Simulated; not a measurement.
## TeO$_{2}$: computed properties

Computed with DFT PBE, scalar-relativistic, plane waves, PAW.

Cutoff 420 eV; k points 9×9×9 on the computed 3-atom cell (Γ-centred); Gaussian smearing, width 0.02 eV; no spin polarisation.

The structure is relaxed at this level of theory with its symmetry kept, and needn't be the ground state of this composition.

Space group Fm-3m (No. 225). a = 5.386 Å, b = 5.386 Å, c = 5.386 Å, α = 90.00°, β = 90.00°, γ = 90.00°
| atom | site | symmetry | x | y | z |
| --- | --- | --- | --- | --- | --- |
| Te | 4a | m-3m | 0.0000 | 0.0000 | 0.0000 |
| O | 8c | -43m | 0.7500 | 0.7500 | 0.7500 |

**Question.** Formation energy from the elements' standard states (uncorrected)?

**Answer.** -0.651 eV/atom.

**Question.** Kohn–Sham band gap?

**Answer.** 0.83 eV.

**Question.** Orbital (Löwdin) character of the top 1 eV of the valence band?

**Answer.** O 2p 77 %, Te 5s 20 %.

**Question.** Orbital (Löwdin) character of the lowest 1 eV of the conduction band?

**Answer.** Te 5p 67 %, O 2p 17 %, O 2s 11 %.

**Question.** Bader charge by site (e)?

**Answer.** Te (1 in the cell) 2.23, O (2 in the cell) -1.12.

Spin-orbit coupling is left out, which matters for the bands of heavy elements.

The cell was found from a structure generator's guess, not taken from experiment. Kohn–Sham gaps at this level usually fall short of measured ones. Löwdin shares on free-atom orbitals overweight diffuse shells in the empty bands.

Wall time of the runs with 3 atoms in the input, where recorded: PBE cell relaxation, 9.3 s; PBE single point, 34 s. They ran on one thread of Arm Neoverse V1. Launch command: `dft run input.yaml --threads 1 --pin off --max-ram 2048MiB --backend cpu --events-out ev --progress --plain --runs-dir out`. The times give a sense of scale, and aren't a controlled comparison. The hosts were shared, and the program was a development build.
